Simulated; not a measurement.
Theory: DFT PBE, scalar-relativistic, plane waves, PAW. Settings of the last relaxation (7-atom cell): 420 eV, 6×6×8 k points, Gaussian smearing of 0.10 eV, no spin polarisation.

The zero of energy is the elements' standard structures at the same level; no fitted shifts are applied.

Task: Find a candidate tetragonal metal with formula TiGa6, with a formation energy near −0.20 eV/atom and about 18 Å³ per atom, in a cell of 7 atoms.

Result: TiGa6, space group P4/mmm (No. 123). Ti has 12 Ga at 2.80–2.84 Å; around Ga on a site of symmetry m2m lie 8 Ga at 2.72–2.89 Å and 2 Ti at 2.84 Å; Ga on a site of symmetry mmm has 8 Ga at 2.79 Å and 2 Ti at 2.80 Å.

```
CELL_PARAMETERS angstrom
5.60153 0.00000 0.00000
0.00000 5.60153 0.00000
0.00000 0.00000 3.94040
ATOMIC_POSITIONS crystal
Ti 0.00000 0.00000 0.50000
Ga 0.74242 0.74242 0.00000
Ga 0.25758 0.25758 0.00000
Ga 0.25758 0.74242 0.00000
Ga 0.74242 0.25758 0.00000
Ga 0.00000 0.50000 0.50000
Ga 0.50000 0.00000 0.50000
```

- Volume per atom: 17.66 Å³
- Density: 6.26 g/cm³
- Formation energy: −0.20 eV/atom
- Gap on the 6×6×8 mesh of the 7-atom cell: 0 eV (a metal)

The cell was found from a structure generator's guess, not taken from experiment. The answer needn't be unique; the calculation gave this one.

A later test with randomly moved atoms came back to the same energy, though modes that don't fit the test's cell weren't probed.

Wall time of the runs with 7 atoms in the input, where recorded: PBE single point, 44 s; PBE cell relaxation (2 runs), 67 to 91 s each. They ran on one thread of Intel Xeon at 2.7 GHz. Launch command: `dft run input.yaml --threads 1 --pin off --max-ram 2560MiB --backend cpu --events-out ev --progress --plain --runs-dir out`. This isn't a like-for-like benchmark. The hosts were shared, and the program was a development build.
